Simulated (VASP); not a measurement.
Runs of VASP 6.6.1 on Pd. The structure is orthorhombic, space group Fmmm (No. 69). The conventional cell has a = 3.512 Å, b = 5.006 Å, c = 7.945 Å, α = 90.00°, β = 90.00°, γ = 90.00°. Pd (site symmetry mm2) is surrounded by 1 Pd at 1.38 Å. The cell was built by a generator and needn't be a form met in nature.

| task | cell | k mesh | cutoff (eV) | mesh quality | gap on the mesh (eV) | pressure (GPa) | largest force (eV/Å) |
| --- | --- | --- | --- | --- | --- | --- | --- |
| relaxation of cell and atoms | relaxed | 6 × 6 × 6 | 600 | coarse | none | 0.1 | 0.02 |
| single point | Fmmm, 16.02 Å³/atom | 6 × 6 × 6 | 520 | coarse | none | -0.4 | 0.02 |
| single point | Fmmm, 17.46 Å³/atom | 6 × 6 × 6 | 520 | coarse | none | 55.1 | 30.45 |
| single point | Fmmm, 16.06 Å³/atom | 24 × 24 × 24 | 520 | not flagged | none | (a) | 0.01 |

Alike in all rows: level PBE; potentials or basis VASP PAW PBE potentials, release 64 (Pd); no spin polarisation; smearing gaussian 0.1 eV.

Problem. Estimate the missing entries.

Solution. (a) -0.3.

Caveats: some runs use coarse meshes; the pressure on the cell as given is tens of GPa (some runs); forces of over 1 eV/Å show positions far from the minimum, so gaps and moduli don't describe the material at rest (some runs).

A k mesh can miss the band edges, and the runs leave out spin-orbit coupling on Pd.

A gap of «none» marks a metal or a gap under the smearing width.

Wall-clock times with 2 atoms in the input: PBE single point (3 runs), 10 s to 9.7 min each; PBE cell relaxation, 6.2 min. They ran on one MPI rank of Intel Xeon 6975P-C (Granite Rapids). Launch command: `mpirun -np 1 vasp_std > vasp.out`. The times give a sense of scale, and aren't a controlled comparison. The hosts were shared with other jobs.
